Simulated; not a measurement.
Input

```yaml
crystal:
  lattice:
    - [2.7124274688, 0.0, 0.0]
    - [-1.3562137344, 2.3490310939, 0.0]
    - [0.0, 0.0, 4.572763965]
  atoms:
    - { symbol: Si, position: [0.3333333333, 0.6666666667, 0.25] }
    - { symbol: Si, position: [0.6666666667, 0.3333333333, 0.75] }
hamiltonian:
  xc: rpbe
  pseudopotentials:
    kind: paw
    paw:
      Si: "pseudopotentials/Si.paw"
basis:
  ecutwfc: 420
  fft_grid_basis: typed
kpoints:
  mp_grid: { grid: [22, 22, 11], shift: [0, 0, 0] }
magnetization:
  spin_polarized: false
scf:
  occupations: { method: fermi_dirac, width: 0.1 }
```

and its output:

```
Engine: dft, aarch64-unknown-linux-gnu
Pseudopotentials: kind: paw
Pseudopotential: Si, paw, valence charge 4, recommended cutoff 420 eV (normal) 
Functional definition: RPBE
  parameter kappa = 0.804
  parameter beta = 0.06672455060314922
  exchange = rpbe_x(kappa = kappa, mu = beta*pi^2/3)
  correlation = pbe_c(beta = beta)
Crystal: 2 atoms, lattice volume = 29.136 Å³
Basis set: ecut = 420 eV, 573 PW (Γ)
Bands: 8, of which v1, the nominal top of the filled ones, is band 4 counted from 1 (3 counted from 0)
Symmetry: 24 space group operations
Space group: P63/mmc (ITA 194), of the structure as read, at distance tolerance 3.1e-5 Å
k-points: 312 of 5324
Non-local potential: Si, projectors of the file, l = 0: 2, l = 1: 2, l = 2: 2
PAW form: soft (Blöchl's): semilocal exchange-correlation on the pseudo side does not see the compensation charge
PAW frozen core: Si, regenerated for the run's functional, and the local potential with it (the file was generated under x = pbe(κ = 0.804, μ = 0.2195149727645171), c = pbe(β = 0.06672455060314922))
PAW one-centre angular grid: Si, 110 points (default); XC on 64 Gauss nodes
Initial density: superposition of atomic densities (neutral atoms: chi_scale 0, normalization atom), corrected by the library's trained network
Initial wavefunctions: pseudopotential atomic-orbital guess
Functional: x = rpbe, c = pbe(β = 0.06672455060314922)
SCF iter   1: F=—  HF=-1276.738717 eV  |F-HF|=—  |Δ(HF+E_count)|=         —  Δρ=4.43e-3  dr2=4.32e-3  ethr=1.77e-3  ⟨swp⟩=5.1  Hψ=18943  notcnv=0
SCF iter   2: F=—  HF=-1276.738538 eV  |F-HF|=—  |Δ(HF+E_count)|=   1.79e-4  Δρ=2.75e-3  dr2=1.71e-3  ethr=5.40e-5  ⟨swp⟩=1.0  Hψ=4995  notcnv=0
SCF iter   3: F=—  HF=-1276.738268 eV  |F-HF|=—  |Δ(HF+E_count)|=   2.70e-4  Δρ=8.89e-5  dr2=6.57e-7  ethr=2.14e-5  ⟨swp⟩=2.0  Hψ=3703  notcnv=0
SCF iter   4: F=—  HF=-1276.738271 eV  |F-HF|=—  |Δ(HF+E_count)|=   2.12e-6  Δρ=1.48e-5  dr2=6.24e-8  ethr=8.22e-9  ⟨swp⟩=2.0  Hψ=3786  notcnv=0
iter 5 did not close the SCF: its close was put off for the readings that it lacked (scf_convergence_deferred on its scf_iter line)
SCF iter   5: F=-1276.738271 eV  HF=-1276.738271 eV  |F-HF|=5.17e-10  |Δ(HF+E_count)|=   4.15e-9  Δρ=2.78e-6  dr2=1.10e-9  ethr=7.80e-10  ⟨swp⟩=2.0  Hψ=3554  notcnv=0
SCF iter   6: F=-1276.738271 eV  HF=-1276.738271 eV  |F-HF|=1.14e-12  |Δ(HF+E_count)|=  6.09e-10  Δρ=2.05e-7  dr2=5.07e-12  ethr=1.38e-11  ⟨swp⟩=1.0  Hψ=7318  notcnv=0
SCF 1 converged in 6 iterations: F = -1276.738271 eV  dr2 = 5.07e-12
SCF converged after 6 iterations
Free energy (F): -1276.738271 eV
Harris-Foulkes:  -1276.738271 eV  (|F-HF|=1.14e-12)
Internal energy: -1276.709504 eV  (E = F + TS)
E sigma→0 (E₀):  -1276.723887 eV
Entropy (-TS):   -0.028766 eV (-14.383 meV/atom)
Fermi energy:    10.733421 eV
--- Per-component energies (eV) ---
  E_band       = 40.286911
  E_kinetic    = 81.490320
  E_local      = 6.197259  (includes V_loc(G=0)·N_el)
  E_nonlocal   = 49.294285
  E_hartree    = 0.831548
  E_xc         = -111.959407
  E_vxc        = -95.188555  (∫ρ·V_xc dr)
  E_paw        = -1030.096354  (= ΣΔE_a)
  E_vpaw       = -3.169508  (= ΣTr[D̂ρ^β])
  E_aug_tail   = 0.000015  (compensation charges beyond the density's cutoff)
  E_ewald      = -272.419204
  E_core_change = -0.047966  (= ΣΔE_core)
  E_smearing   = -0.028766  (= −TS)
  E_closure    = 0.000000  (closes the sum)
  Σ components = -1276.738271   (vs F -1276.738271, Δ=0.00e0)
```

Run time: the run behind this (2 atoms in its input) needed 1.6 s of wall time on 2 threads (processor not recorded). The program was a development build.
